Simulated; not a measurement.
Trial structures of SrAl₂O₂: starts and ends

Method: DFT PBE, scalar-relativistic, plane waves, PAW. Settings: cutoff 420 eV, Γ-centred meshes spaced at most about 0.3 Å⁻¹, and about 0.25 Å⁻¹ or finer for metals (2π included), Gaussian smearing. No spin polarisation in the final relaxations.

Each guess was relaxed in cell and atoms at zero pressure, within the symmetry of its start. These are static total energies at zero pressure. Coordination counts O atoms around Al and Sr (those within 1.25 times the shortest such distance or 1.15 times the sum of covalent radii; the shortest distance is added where it is long for a bond).

```tsv
guess	made from	start group	V start (Å³/atom)	end group	V end (Å³/atom)	coordination at the end	gap on mesh (eV)	E over the lowest end (meV/atom)
1	random cell	P6/mmm	16.2	P6/mmm	16.0	Sr 6, Al 2	0	197
2	ErSi2Au2 type	I4/mmm	15.2	I4/mmm	17.6	Sr 8 from 3.9 Å, Al 4	0	0
3	MgZn2Sb2 type	P-3m1	17.6	P-3m1	13.5	Sr 6, Al 3	0	305
4	random cell	P4/mmm	18.0	P4/mmm	20.1	Sr 4, Al 2	0	788
5	LaCo2As2 type	I4/mmm	13.8	I4/mmm	19.3	Sr 2, Al 4	0	607
6	CeMg2Si2 type	P4/mmm	17.5	?	?	?	?	?
7	random cell	P-3m1	19.7	P-3m1	16.9	Sr 6 from 3.8 Å, Al 4	0	267
```

Guess 6 as it starts:

```xyz
5
Lattice="4.0087 0.0000 0.0000 0.0000 4.0087 0.0000 0.0000 0.0000 5.4376" Properties=species:S:1:pos:R:3 pbc="T T T"
Sr    0.0000    0.0000    0.0000
Al    2.0043    2.0043    1.3050
Al    2.0043    2.0043    4.1326
O     0.0000    2.0043    2.7188
O     2.0043    0.0000    2.7188
```

Question: Predict the end of this guess and its energy over the lowest end.

Answer: It ends in space group P4/mmm (No. 123), with a = 4.085 Å, c = 4.695 Å, 15.7 Å³/atom and no gap. It lies 0.97 eV/atom over the lowest end, above guess 4 and so the highest of the set. Counting O atoms around Al and Sr, this end has Sr 8 from 3.1 Å, Al 4 from 2.3 Å and the lowest (guess 2) has Sr 8 from 3.9 Å, Al 4.

```yaml
crystal:
  lattice:
    - [4.08488, 0.00000, 0.00000]
    - [0.00000, 4.08488, 0.00000]
    - [0.00000, 0.00000, 4.69539]
  atoms:
    - { symbol: Sr, position: [0.00000, 0.00000, 0.00000] }
    - { symbol: Al, position: [0.50000, 0.50000, 0.25984] }
    - { symbol: Al, position: [0.50000, 0.50000, 0.74016] }
    - { symbol: O, position: [0.00000, 0.50000, 0.50000] }
    - { symbol: O, position: [0.50000, 0.00000, 0.50000] }
```

Formation energies are uncorrected and refer to the elements' standard structures at the same level (O₂ as a molecule).

Question: Is the lowest end bound against the elements?

Answer: Yes: its formation energy is −1.74 eV/atom. A negative formation energy is needed for stability but isn't enough: competing phases decide.

Cells relaxed within their symmetry can be saddle points. A lower structure may well exist outside this small set. Some types were kept out of the candidates beforehand, so the set may lack a known form.

Time and hardware: 7 of the runs behind this (PBE cell relaxation; inputs of 5 atoms) took 46 s to 4.1 min of wall time each (median 72 s), on one thread of Intel Xeon at 2.7 GHz. Launch command: `dft run input.yaml --threads 1 --pin off --max-ram 2560MiB --backend cpu --events-out ev --progress --plain --runs-dir out`. The hosts were shared with other jobs. The program was a development build.
